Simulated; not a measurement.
A crystal relaxed with r2SCAN in a plane-wave code has space group Cm (No. 8) and a = 13.047 Å, b = 3.624 Å, c = 6.253 Å, β = 118.6°.

```json
{"atom": "In", "site": "2a", "x": "0.5016", "y": "0.5000", "z": "0.3312"}
{"atom": "In", "site": "2a", "x": "0.7478", "y": "0.0000", "z": "0.4114"}
{"atom": "N", "site": "2a", "x": "0.6911", "y": "0.5000", "z": "0.5159"}
{"atom": "N", "site": "2a", "x": "0.9409", "y": "0.0000", "z": "0.6057"}
{"atom": "In", "site": "2a", "x": "0.9962", "y": "0.5000", "z": "0.8324"}
{"atom": "Xx", "site": "2a", "x": "0.7453", "y": "0.5000", "z": "0.9157"}
{"atom": "N", "site": "2a", "x": "0.6849", "y": "0.0000", "z": "0.0259"}
{"atom": "N", "site": "2a", "x": "0.9422", "y": "0.5000", "z": "0.1118"}
```

With r2SCAN the valence top lies at k = (-0.010, 0.005, -1/2) and the conduction bottom at Γ, 0.67 eV higher; the smallest vertical gap, at Γ, is 0.78 eV. With HSE06 the valence top lies at M₂ and the conduction bottom at Γ, 1.31 eV higher; the smallest vertical gap, at Γ, is 1.39 eV. The PBE gap is indirect, 0.38 eV (M₂ to Γ), below the direct gap of 0.50 eV at Γ. Meshes: r2SCAN 8×8×6, HSE06 4×4×4, PBE 8×8×6. r2SCAN's ε∞ is a tensor with principal values 7.1, 7.3, 7.4.

Task: Which element is Xx?
A. Lu
B. Sc
C. La
D. Y

Result: D. Xx is Y: YIn3N4 as one 8-atom ordering (Cm) on the wurtzite lattice. Around In lie 4 N at 2.17–2.21 Å; around In lie 4 N at 2.14–2.21 Å; around N lie 3 In at 2.17 Å and 1 Y at 2.25 Å; around N lie 4 In at 2.20–2.21 Å; around In lie 4 N at 2.16–2.20 Å; around Y lie 4 N at 2.21–2.26 Å; around N lie 2 In at 2.14–2.16 Å and 2 Y at 2.21 Å; around N lie 3 In at 2.17–2.18 Å and 1 Y at 2.26 Å.

Simulation only: spin-unpolarised, and no claim that this is the phase found in nature.

Spin-orbit coupling is left out, which matters wherever the heavy atoms make up the band edges.

Where an edge lies off the special points, it is a point of the mesh or the k point where a search put PBE's edge or least direct gap, reused for the other functionals, whose own edges may lie a little apart; PBE's own value is read along its path and can be a few hundredths of an eV high.

Coordinates of k points refer to the reciprocal vectors of the primitive cell of the runs.

The meshes of the hybrids are coarse, so their gaps aren't converged to the digits shown.

For a response run the program warns that the ground state's bands aren't all converged, so ε∞ carries an extra error.

Time and hardware: 7 timed runs behind this (inputs of 8 atoms) took 31 s to 2.8 min of wall time each (median 54 s), on 2 threads of AMD EPYC 7R13 (Zen 3), plus one NVIDIA H100 GPU for 3 of the runs. Of these: PBE band structure, 31 s on 2 threads; r2SCAN single point, 51 s on 2 threads; HSE06 single point, 54 s on one NVIDIA H100 GPU, with 2 threads; PBE relaxation, 97 s on 2 threads; r2SCAN relaxation, 1.8 min on 2 threads. The times give a sense of scale, and aren't a controlled comparison. The hosts were shared with other jobs. The program was a development build.
